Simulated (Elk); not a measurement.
# Structural energies of virtual metals along a row

Elk 11.2.3 (with local patches), all-electron APW+lo under LDA, scalar-relativistic bands without spin–orbit coupling, R·Kmax = 7.5, k spacing 0.17 Å⁻¹, smearing 0.05 to 0.08 eV. Each row is a metal of one kind of atom with the nuclear charge Z (fractional values are virtual atoms), in bcc, fcc and hcp (c/a = 1.62) at the volume given, which was set and not relaxed, so trends mix Z with V. N(EF) comes from the interpolated density of states. Spin is left out. Energies are extrapolated to zero smearing and carry up to 10 meV/atom of mesh noise.

```
    Z  V (Å³/atom)  fcc − bcc (meV/atom)  hcp − bcc (meV/atom)  N(EF) bcc (states/eV)  sphere radius (bohr)
42.75        15.65                   -60                     ?                   1.40                  2.45
43.73        13.15                     ?                     ?                   1.58                  2.31
46.17        15.79                   -37                    -5                   1.23                  2.46
46.50        16.60                   -47                   -26                   0.31                  2.50
```

(1) Give the missing entry: row "42.75", column "hcp − bcc (meV/atom)".

(2) Fill in "fcc − bcc (meV/atom)" for the row "43.73".

(3) What belongs in the row "43.73", column "hcp − bcc (meV/atom)"?

## Answers

(1) -73.

(2) -516.

(3) -658.

Time and hardware: 12 timed runs behind this took 24 to 73 s of wall time each (median 30 s), on one thread of Arm Neoverse N1. Launch command: `OMP_NUM_THREADS=1 elk`. The hosts were shared with other jobs, which can slow a run.
